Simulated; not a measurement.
AsSb (buckled honeycomb monolayer) was relaxed with 5 functionals in a PAW code, cell and atoms free, the symmetry of the start kept (meshes: PBE 12×12×1, r2SCAN 12×12×1, PBEsol 12×12×1, LDA 12×12×1, HSE06 6×6×1). Values at 0 K without nuclear motion; spin polarisation is off, and the phase may be a hypothetical one.

The HSE06 result:
```cif
data_structure
_symmetry_space_group_name_H-M 'P 1'
_symmetry_Int_Tables_number 1
_cell_length_a 3.8342
_cell_length_b 3.8342
_cell_length_c 26.6226
_cell_angle_alpha 90.000
_cell_angle_beta 90.000
_cell_angle_gamma 120.000
_cell_volume 338.95
loop_
_atom_site_label
_atom_site_type_symbol
_atom_site_fract_x
_atom_site_fract_y
_atom_site_fract_z
_atom_site_occupancy
As1 As 0.33333 0.66667 0.31800 1
Sb1 Sb 0.66667 0.33333 0.37356 1
```
Two periodic directions, a and b.

The sheet's in-plane cell has a = 3.834 Å, b = 3.834 Å (γ = 120.0°), and its outermost atoms lie 1.48 Å apart along the normal. Around As lie 3 Sb at 2.66 Å; around Sb lie 3 As at 2.66 Å.

Q: What lattice does r2SCAN give?

A: a = 3.838 Å; the area differs by +0.2 % from HSE06's. As is surrounded by 3 Sb at 2.67 Å; Sb is surrounded by 3 As at 2.67 Å.

Q: What lattice does LDA give?

A: a = 3.762 Å; the area differs by -3.7 % from HSE06's. As has 3 Sb at 2.64 Å; Sb has 3 As at 2.64 Å.

Q: Held at the r2SCAN cell, what mean stress do LDA and PBE find, and does its sign point to their own minimum?

A: Yes. LDA -1.13 N/m, and its relaxed area is -3.9 % from r2SCAN's; PBE +0.63 N/m, and its relaxed area is +1.4 % from r2SCAN's. Compression counts positive, so a positive stress asks for a larger cell.

Time and hardware: 7 timed runs behind this (inputs of 2 atoms) took 5.9 to 70 s of wall time each (median 8.1 s), on 2 threads of AMD EPYC 7R13 (Zen 3), plus one NVIDIA H100 GPU for 5 of the runs. Of these: LDA single point, 5.9 s on 2 threads; r2SCAN relaxation, 8.1 s on one NVIDIA H100 GPU, with 2 threads; PBEsol relaxation, 27 s on one NVIDIA H100 GPU, with 2 threads; HSE06 relaxation, 70 s on one NVIDIA H100 GPU, with 2 threads. This isn't a like-for-like benchmark. The hosts were shared, and the program was a development build.
